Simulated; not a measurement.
Computed with an electronic-structure code, DFT PBE, scalar-relativistic, plane waves, PAW. Settings: cutoff 420 eV, Γ-centred meshes spaced at most about 0.3 Å⁻¹, and about 0.25 Å⁻¹ or finer for metals (2π included), Gaussian smearing. No spin polarisation.

All energies are static (0 K, no zero-point motion).

Two forms of Al3As were relaxed alike.

A.

```yaml
crystal:
  lattice:
    - [4.12819, 0.00000, 0.00000]
    - [0.00000, 4.12819, 0.00000]
    - [0.00000, 0.00000, 4.12819]
  atoms:
    - { symbol: Al, position: [0.50000, 0.50000, 0.00000] }
    - { symbol: Al, position: [0.50000, 0.00000, 0.50000] }
    - { symbol: Al, position: [0.00000, 0.50000, 0.50000] }
    - { symbol: As, position: [0.00000, 0.00000, 0.00000] }
```

B.

```yaml
crystal:
  lattice:
    - [3.11929, 1.80092, 4.51365]
    - [-3.11929, 1.80092, 4.51365]
    - [0.00000, -3.60185, 4.51365]
  atoms:
    - { symbol: Al, position: [0.00456, 0.49544, 0.75000] }
    - { symbol: Al, position: [0.75000, 0.00456, 0.49544] }
    - { symbol: Al, position: [0.49544, 0.75000, 0.00456] }
    - { symbol: Al, position: [0.99544, 0.50456, 0.25000] }
    - { symbol: Al, position: [0.25000, 0.99544, 0.50456] }
    - { symbol: Al, position: [0.50456, 0.25000, 0.99544] }
    - { symbol: As, position: [0.50000, 0.50000, 0.50000] }
    - { symbol: As, position: [0.00000, 0.00000, 0.00000] }
```

Task: Which form is favoured at zero pressure, and by what margin per atom?

Result: B is lower, by 55 meV/atom. A has the Cu3Au (L1_2) type, space group Pm-3m (No. 221), 17.6 Å³/atom and no gap on its mesh; B has space group R-3c (No. 167), 19.0 Å³/atom and no gap. Counting Al atoms around As (those within 1.25 times the shortest such distance or 1.15 times the sum of covalent radii; the shortest distance is added where it is long for a bond), A has As 12 from 2.9 Å and B has As 6. The lower one is the more open, so pressure narrows the difference. Even the lower one lies +0.06 eV/atom against the reference forms of the elements (uncorrected), so neither is stable at this level. In A, Al is surrounded by 4 As at 2.92 Å and 8 Al at 2.92 Å; As is surrounded by 12 Al at 2.92 Å. In B, Al is surrounded by 2 As at 2.62 Å, 4 Al at 2.75–2.89 Å and 4 Al at 3.27 Å; As is surrounded by 6 Al at 2.62 Å. Both come from invented guesses.

Cells relaxed within their symmetry can be saddle points.
